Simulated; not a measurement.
# ZrO2 with Sc replacing Zr — gradients around a point defect

Defect: Sc replacing Zr, cell charge -1, 24 atoms; a supercell of ZrO2 (fluorite type, Fm-3m) built from a computed structure from the Materials Project (it need not be an observed phase), with the ions relaxed around the defect (PBE).

```cif
data_Zr7ScO16
_symmetry_space_group_name_H-M 'Fm-3m'
_symmetry_Int_Tables_number 225
_cell_length_a 10.1803
_cell_length_b 10.1803
_cell_length_c 10.1803
_cell_angle_alpha 90.000
_cell_angle_beta 90.000
_cell_angle_gamma 90.000
loop_
_atom_site_label
_atom_site_type_symbol
_atom_site_symmetry_multiplicity
_atom_site_Wyckoff_symbol
_atom_site_fract_x
_atom_site_fract_y
_atom_site_fract_z
Sc Sc 4 a 0.0000 0.0000 0.0000
Zr2 Zr 24 d 0.2500 0.2500 0.0000
Zr8 Zr 4 b 0.5000 0.5000 0.5000
O9 O 32 f 0.1266 0.1266 0.1266
O12 O 32 f 0.6241 0.3759 0.3759
```

One atom of each set is listed; the run and its k-mesh use a cell of 24 atoms with edges of 7.20, 7.20, 7.20 Å.

All values are calculated (DFT, r2SCAN, plane waves and PAW, scalar-relativistic, 500 eV cutoff, Γ-centred 3×3×3 k-points, Fermi–Dirac smearing 0.01 eV, cell charge -1), not measured.

V_zz is the principal component of the electric field gradient with the largest magnitude, η = (V_xx − V_yy)/V_zz and C_Q = eQV_zz/h.

Moments used: Q(45Sc) = -220.0 mb; Q(17O) = -25.58 mb; Q(91Zr) = -176.0 mb.

Task: List the sites by distance from the defect with their parameters.

Result: The run is not spin-polarised.

```
site  atoms alike  distance (Å)  V_zz (10²¹ V/m²)     η  C_Q (MHz)
  Sc            1          0.00              0.00     –          0
  O9            8          2.23             -0.32  0.00      0.198
 Zr2            6          3.60              1.58  0.66      -6.72
 O12            8          4.22             -0.33  0.00      0.203
 Zr8            1          5.09              0.00     –          0
```

In the pure host every site is cubic and has no gradient, so all of these come from the defect and its images.

The impurity has 8 O at 2.23 Å.

The defect repeats with the cell of 24 atoms, so it feels its images. Zr2, O12 and Zr8 lie about as near to a second image as to the first, so V_zz and η there (zeros too) aren't those beside a lone defect. The relaxation keeps the site symmetry m-3m of the start, so the impurity can't leave its site; a start off the site could end lower. This high-symmetry form of ZrO2 is unstable when cold, to shifts of the oxygen columns, towards the tetragonal form. The symmetry of the cell holds that distortion back, wholly or in part, and it would change the field gradients, the more the larger the distortion. A uniform background compensates the cell's charge. Without spin–orbit coupling (the program notes it for Zr) the gradients can shift by some per cent, and by up to a factor of two, as the program warns.

Hardware: 1 thread of Arm Neoverse V2 (aarch64; 8 cores open to the job, memory cap 2.5 GiB, no GPU), a shared host with a load of 0.5 a core. Wall time 30 s, CPU time 30 s, peak memory 1.3 GiB.
